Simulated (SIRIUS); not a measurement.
The system is CuO.

```xyz
2
Lattice="2.8363 0.0000 0.0000 -1.4182 2.4563 0.0000 0.0000 0.0000 2.7681" Properties=species:S:1:pos:R:3 pbc="T T T"
Cu    0.0000    0.0000    0.0000
O     1.4182    0.8188    1.3841
```

Measurements of this composition are mostly on another form, of space group No. 15.

Base run:

| Quantity | Value |
| --- | --- |
| Program | SIRIUS 7.10.0 |
| Functional | BLYP |
| Potentials or basis | PseudoDojo 0.4.1 PBE standard (scalar relativistic) |
| Cutoff | 1254 eV |
| Density cutoff | 5016 eV |
| k mesh | 9 × 9 × 8 |
| Occupations | fermi-dirac, width 0.05 eV |
| Spin | no spin polarisation |

Its results: band gap on the k mesh none (metal or under the smearing width); pressure 6.6 GPa.

Task: The run is repeated on the same cell with these changes: functional from BLYP to RPBE; libxc names from ["XC_GGA_X_B88", "XC_GGA_C_LYP"] to ["XC_GGA_X_RPBE", "XC_GGA_C_PBE"]. What comes out?

Result: Band gap on the k mesh none (metal or under the smearing width); pressure 4.8 GPa.

Caveats: the potentials were made for another functional, which shifts forces and pressure; an odd number of electrons without spin polarisation forces a metal; a magnetic or distorted state may lie lower; the run has no spin polarisation; semilocal functionals often make such compounds metallic where correlation or magnetic order opens a gap, which also shifts bond lengths.

Not every run made on this cell is shown here.

Wall time of the runs with 2 atoms in the input: BLYP single point, 51 s; RPBE single point, 52 s. They ran on one thread of Arm Neoverse V1. Each time covers all that its run computed. The hosts were shared with other jobs, which can slow a run.
